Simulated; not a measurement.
A relaxation computed with an electronic-structure code, from input to last step.

```yaml
crystal:
  lattice:
    - [4.6595787878, 0.0, 0.0]
    - [-2.3297893939, 4.0353136012, 0.0]
    - [0.0, 0.0, 4.917701881]
  atoms:
    - { symbol: Hf, position: [0.0, 0.0, 0.5] }
    - { symbol: Hf, position: [0.3333333333, 0.6666666667, 0.0] }
    - { symbol: Hf, position: [0.6666666667, 0.3333333333, 0.0] }
    - { symbol: Br, position: [0.0, 0.0, 0.0] }
basis:
  ecutwfc: 420
kpoints:
  mp_grid: { grid: [6, 6, 4] }
hamiltonian:
  xc: pbe
scf:
  occupations: { method: gaussian, width: 0.1 }
  lower_state_search: "off"
output:
  forces: true
  stress: true
  eigenvalues: true
relax:
  adjacent_minimum: "off"
  f_tol: 0.04
  max_steps: 70
  cell: { stress_tol: 0.4 }
```

```bash
dft run input.yaml --threads 1 --pin off --max-ram 2560MiB --backend cpu --events-out ev --progress --plain --runs-dir out
```

Method: DFT PBE, scalar-relativistic, plane waves, PAW.

Of 6 frames 6 are shown, positions in Å and forces in eV/Å; the SCF threshold varies from step to step. Steps run on the plane waves of an earlier cell, with a Pulay correction in the pressure. The basis is chosen afresh for the last frame, the zero of the energies, and at times for earlier ones too; energy and pressure step there, also at an unchanged geometry.

```xyz
4
Lattice="4.6596 0.0000 0.0000 -2.3298 4.0353 0.0000 0.0000 0.0000 4.9177" Properties=species:S:1:pos:R:3:forces:R:3 pbc="T T T" step=1 free_energy_over_end_meV_per_atom=168.71 pressure_GPa=11.91
Hf    0.0000    0.0000    2.4589    0.0000    0.0000    0.0000
Hf    0.0000    2.6902    0.0000    0.0000    0.0000    0.0000
Hf    2.3298    1.3451    0.0000    0.0000    0.0000    0.0000
Br    0.0000    0.0000    0.0000    0.0000    0.0000    0.0000
4
Lattice="4.8867 0.0000 0.0000 -2.4434 4.2320 0.0000 0.0000 0.0000 4.9688" Properties=species:S:1:pos:R:3:forces:R:3 pbc="T T T" step=2 free_energy_over_end_meV_per_atom=26.33 pressure_GPa=2.18
Hf    0.0000    0.0000    2.4844    0.0000    0.0000    0.0000
Hf    0.0000    2.8214    0.0000    0.0000    0.0000    0.0000
Hf    2.4434    1.4107    0.0000    0.0000    0.0000    0.0000
Br    0.0000    0.0000    0.0000    0.0000    0.0000    0.0000
4
Lattice="4.9879 0.0000 0.0000 -2.4940 4.3197 0.0000 0.0000 0.0000 4.9344" Properties=species:S:1:pos:R:3:forces:R:3 pbc="T T T" step=3 free_energy_over_end_meV_per_atom=4.82 pressure_GPa=0.07
Hf    0.0000    0.0000    2.4672    0.0000    0.0000    0.0000
Hf    0.0000    2.8798    0.0000    0.0000    0.0000    0.0000
Hf    2.4940    1.4399    0.0000    0.0000    0.0000    0.0000
Br    0.0000    0.0000    0.0000    0.0000    0.0000    0.0000
4
Lattice="5.0342 0.0000 0.0000 -2.5171 4.3597 0.0000 0.0000 0.0000 4.8874" Properties=species:S:1:pos:R:3:forces:R:3 pbc="T T T" step=4 free_energy_over_end_meV_per_atom=1.12 pressure_GPa=-0.26
Hf    0.0000    0.0000    2.4437    0.0000    0.0000    0.0000
Hf    0.0000    2.9065    0.0000    0.0000    0.0000    0.0000
Hf    2.5171    1.4532    0.0000    0.0000    0.0000    0.0000
Br    0.0000    0.0000    0.0000    0.0000    0.0000    0.0000
4
Lattice="5.0317 0.0000 0.0000 -2.5158 4.3576 0.0000 0.0000 0.0000 4.8794" Properties=species:S:1:pos:R:3:forces:R:3 pbc="T T T" step=5 free_energy_over_end_meV_per_atom=1.01 pressure_GPa=-0.06
Hf    0.0000    0.0000    2.4397    0.0000    0.0000    0.0000
Hf    0.0000    2.9050    0.0000    0.0000    0.0000    0.0000
Hf    2.5158    1.4525    0.0000    0.0000    0.0000    0.0000
Br    0.0000    0.0000    0.0000    0.0000    0.0000    0.0000
4
Lattice="5.0317 0.0000 0.0000 -2.5158 4.3576 0.0000 0.0000 0.0000 4.8794" Properties=species:S:1:pos:R:3:forces:R:3 pbc="T T T" step=6 free_energy_over_end_meV_per_atom=0.00 pressure_GPa=-0.03
Hf    0.0000    0.0000    2.4397    0.0000    0.0000    0.0000
Hf    0.0000    2.9050    0.0000    0.0000    0.0000    0.0000
Hf    2.5158    1.4525    0.0000    0.0000    0.0000    0.0000
Br    0.0000    0.0000    0.0000    0.0000    0.0000    0.0000
```

The start puts this composition into another compound's structure type, which needn't suit it. At the end the space group is P6/mmm (tolerance 0.05 Å).

Time: 43 s on 1 thread of Arm Neoverse V2, on a shared host, peak memory 0.41 GiB.

The k mesh is coarse. Spin–orbit coupling is left out, which can shift energies with elements as heavy as these. Spin polarisation was left out, and a magnetic state may lie lower.